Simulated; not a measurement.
BeI₂ built on the CdI2 prototype, relaxed with r2SCAN+rVV10, was run in a PAW code under altered settings. All numbers are computed, without spin polarisation but where a row says otherwise.

```xyz
3
Lattice="3.8331 0.0000 0.0000 -1.9165 3.3195 0.0000 0.0000 0.0000 6.6576" Properties=species:S:1:pos:R:3 pbc="T T T"
Be    0.0000    0.0000    0.0000
I     0.0000    2.2130    1.5152
I     1.9165    1.1065    5.1425
```

The base run's other keys:
```yaml
kpoints:
  mp_grid: { grid: [6, 6, 2] }
hamiltonian:
  xc: hse06
scf:
  occupations: { method: fixed }
  n_extra_bands: 4
```

It takes 17 iterations with 1631 plane waves at 420 eV and 14 k points, and leaves a mean stress of -0.08 GPa. The gap over this mesh is 3.289 eV.

Outcomes, with energy and stress as changes against the base:
```tsv
setting	outcome	ΔF (meV/atom)	Δ mean stress (GPa)	gap on the mesh (eV)	iterations
hamiltonian.xc: wpbeh	converged	–	+0.4	3.253	17
PBE hybrid, exx coeff 0.35, omega 0.3 1/Å	converged	–	-0.2	3.358	17
PBE hybrid, exx coeff 1.5, omega 0.5 1/Å	refused	–	–	–	–
PBE hybrid, exx coeff 0.3, omega 0.1 1/Å	converged	–	-0.2	3.840	17
scf.occupations: gaussian 0.05	converged	0.0	0.0	3.289	16
scf.occupations: methfessel_paxton 0.5	converged	0.0	0.0	3.289	17
```
A dash marks a value that wasn't obtained or can't be compared. Stress is positive in compression. The base's mesh is coarse for a hybrid, so its own values aren't converged.

- hamiltonian.xc: wpbeh. The mean stress moves by +0.4 GPa and the gap on the mesh by -0.036 eV (to 3.253). It's another functional on the same cell, so totals aren't comparable.
- PBE hybrid, exx coeff 0.35, omega 0.3 1/Å. That is 35 % exact exchange, screened with ω = 0.3 1/Å, against HSE06's 25 % screened at 0.208 1/Å. The mean stress moves by -0.2 GPa and the gap on the mesh by +0.069 eV (to 3.358). Totals of different functionals aren't comparable.
- PBE hybrid, exx coeff 1.5, omega 0.5 1/Å. The input is refused before any iteration. Error: invalid value for `hamiltonian.xc.exx.coeff`: must be finite and in (0, 1]; got 1.5
- PBE hybrid, exx coeff 0.3, omega 0.1 1/Å. That is 30 % exact exchange, screened with ω = 0.1 1/Å, against HSE06's 25 % screened at 0.208 1/Å. The mean stress moves by -0.2 GPa and the gap on the mesh by +0.551 eV (to 3.840). Totals of different functionals aren't comparable. The program warns that on this mesh the truncation of the exchange isn't bounded, so part of the change can be an error of the mesh.

Within 1 meV an atom, 0.1 GPa and 0.005 eV of the base stay: scf.occupations: gaussian 0.05; scf.occupations: methfessel_paxton 0.5.

Spin-orbit coupling is left out, which matters wherever the heavy atoms make up the band edges.

The stress of a hybrid is loosely converged in these runs.

The meshes of the hybrids are coarse, so their gaps aren't converged to the digits shown.

Run times: 6 of the runs behind this (inputs of 3 atoms) needed 40 to 51 s of wall time each (median 44 s), on 4 threads (processor not recorded). Of these: HSE06 single point, 42 s. Launch command: `dft run input.yaml --threads 4 --pin off --max-ram 3686MiB --backend cpu --events-out ev --progress --plain --runs-dir out`. The program was a development build.
